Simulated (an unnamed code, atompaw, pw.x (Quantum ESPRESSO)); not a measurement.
## Equation-of-state test of one PAW (atompaw) potential (Al (Z = 13))

Al, PAW, made with atompaw 4.2.0.5 (PBEsol, scalar-relativistic). Core [Ne], reference 3s2 3p1. Waves: 3s (bound): rc 2.95 bohr; 3s channel at 3.8 Ry: rc 2.95 bohr; 3p (bound): rc 2.95 bohr; 3p channel at 2.5 Ry: rc 2.95 bohr; 3d channel at 0.3 Ry: rc 2.95 bohr; 3d channel at 1.25 Ry: rc 2.95 bohr. Local part: bessel scheme, radius 2.60 bohr. Core correction: smooth core density matched at 1.80 bohr. Augmentation charge: besselshape compensation charge, radius 2.30 bohr; PAW radius 2.95 bohr; waves and projectors: custom polynom vanderbiltortho.

Crystal test: bcc Al in pw.x 7.5, no spin, 14³ k-points, Fermi–Dirac smearing 0.01 Ry, cutoffs 40/400 Ry. The reference is all-electron LAPW (unnamed code) with the same functional, mesh and smearing; V0 and B0 come from Birch–Murnaghan fits to the pressures at five volumes. Errors are pseudo minus all-electron; Δ is the rms difference of the E(V) curves that follow from these fits, minima aligned, over ±6 % about the mean V0. Mesh and smearing are coarse, so the numbers serve the comparison and aren't converged zero-temperature values; the lattice is a test structure that the element need not adopt.

| V (Å³/atom) | P all-electron (GPa) | P pseudo (GPa) |
| --- | --- | --- |
| 15.746 | 4.37 | 4.59 |
| 16.161 | 2.13 | 2.30 |
| 16.575 | 0.16 | 0.30 |
| 16.989 | -1.55 | -1.44 |
| 17.404 | -3.06 | -2.97 |

All-electron: a0 = 3.215 Å (V0 = 16.61 Å³/atom), B0 = 72.6 GPa.

Pseudopotential: mean pressure error (GPa): +0.15; a0 (Å): 3.217; a0 error (%): +0.06; B0 error (%): +1.0; Δ (meV/atom): 0.5. The largest radius (2.95 bohr) exceeds half the bond length (2.63 bohr), so the spheres overlap, which is one possible source of error among others.

Task: At the middle volume, how do free energy and pressure move when the wave cutoff is lowered (ecutrho held at 400 Ry)?

Result:

| cutoff (Ry) | shift of F (meV/atom) | shift of P (GPa) |
| --- | --- | --- |
| 18 | +0.0 | +0.00 |
| 24 | +0.0 | +0.00 |
| 32 | +0.0 | +0.00 |

The run at the middle volume (104 k-points, 6 iterations) took about 4.5 s on one core of a shared host (AMD EPYC 9R45 96-Core Processor, 96 threads, 376 GiB, load 35).
